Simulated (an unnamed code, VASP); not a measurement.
**AlP: VASP beside the unnamed code**

```
Al P
1.0
     3.92686    0.00000    0.00000
    -1.96343    3.40076    0.00000
     0.00000    0.00000   17.50354
Al P
2 2
Cartesian
  0.0000 2.2672 4.5000
  1.3090 3.4008 8.2259
  1.9634 1.1336 4.2568
  -0.6545 4.5343 8.4712
```

The cell was built by a generator and needn't be a form met in nature.

Alike in both runs: task single point; functional PBE; dispersion D3(BJ); k mesh 9 × 9 × 1; occupations gaussian, width 0.05 eV; no spin polarisation.

|  | VASP | unnamed code |
| --- | --- | --- |
| version | VASP 6.6.1 | unnamed code |
| potentials or method | VASP PAW PBE potentials, release 64 (Al, P) | scalar-relativistic, plane waves, PAW |
| plane-wave cutoff (eV) | 520 | 420 |
| valence electrons in the cell | 16 | 16 |

|  | VASP | unnamed code | unnamed code less VASP |
| --- | --- | --- | --- |
| gap on the k mesh at the Fermi level (eV) | 1.43 | 1.43 | -0.002 |
| rms of the force components (eV/Å) | 0.055 | 0.055 | +0.0001 |

A hybrid or GW would open this gap; PBE tends to underestimate it.

Time and hardware:

- unnamed code: 6.7 s of wall time on 1 thread of an Intel Xeon 6975P-C (Granite Rapids), started by `dft run input.yaml --threads 1 --pin off --max-ram 3072MiB --backend cpu --events-out ev --progress --plain --runs-dir out`.

Each run was timed once on a shared host, so it is rough. A run may also have computed things that aren't shown. The unnamed code was a development build. These times show the scale of the cost.
